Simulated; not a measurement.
The elements of this relaxed trial crystal are hidden behind letters.

```
lattice vectors (Å)
   2.1792    1.2581    5.3282
  -2.1792    1.2581    5.3282
   0.0000   -2.5163    5.3282
fractional positions
X 0.3884 0.3884 0.3884
X 0.6102 0.6102 0.6102
Z 0.8344 0.8344 0.8344
```

Method: DFT PBE, scalar-relativistic, plane waves, PAW. Settings of the last relaxation (3-atom cell): 420 eV, 12×12×12 k points, Gaussian smearing of 0.10 eV, no spin polarisation.

* Space group: R3m (No. 160)
* Conventional cell: a = 4.358 Å, c = 15.985 Å
* Volume per atom: 29.22 Å³
* Density: 6.68 g/cm³
* Formation energy: −0.09 eV/atom
* Gap on the 12×12×12 mesh of the 3-atom cell: 0 eV (a metal)

Energies are uncorrected and count from the elements' standard states at the same level.

Question: X is a d-block element of period 5 and Z is a p-block element of period 5. Which elements are they?

Answer: X = Cd, Z = Te, so the formula is Cd2Te. Density times volume gives a mean mass of 6.68 × 29.22/1.6605 = 117.5 u per atom, and this set has 117.5 u. Cd on its first site has 3 Cd at 3.08 Å, 3 Te at 3.09 Å and 1 Cd at 3.55 Å; Cd on its second site has 3 Te at 3.06 Å, 3 Cd at 3.08 Å, 1 Cd at 3.55 Å and 1 Te at 3.58 Å; Te is surrounded by 6 Cd at 3.06–3.09 Å and 1 Cd at 3.58 Å. Other sets within the hints have nearly the same mass, so mass alone doesn't settle it; this one was computed.

These runs have no spin–orbit coupling, which can matter for Te. A structure relaxed within its symmetry needn't be a true minimum. Another cell of the same search, in P-3m1, lies 43 meV/atom lower, so this cell isn't the stable form at this level.

Run times: 3 of the runs behind this (PBE cell relaxation; inputs of 3 atoms) took 72 s to 3 min of wall time each, on one thread of Intel Xeon at 2.7 GHz. Launch command: `dft run input.yaml --threads 1 --pin off --max-ram 2560MiB --backend cpu --events-out ev --progress --plain --runs-dir out`. The hosts were shared, so the times are rough. The program was a development build.
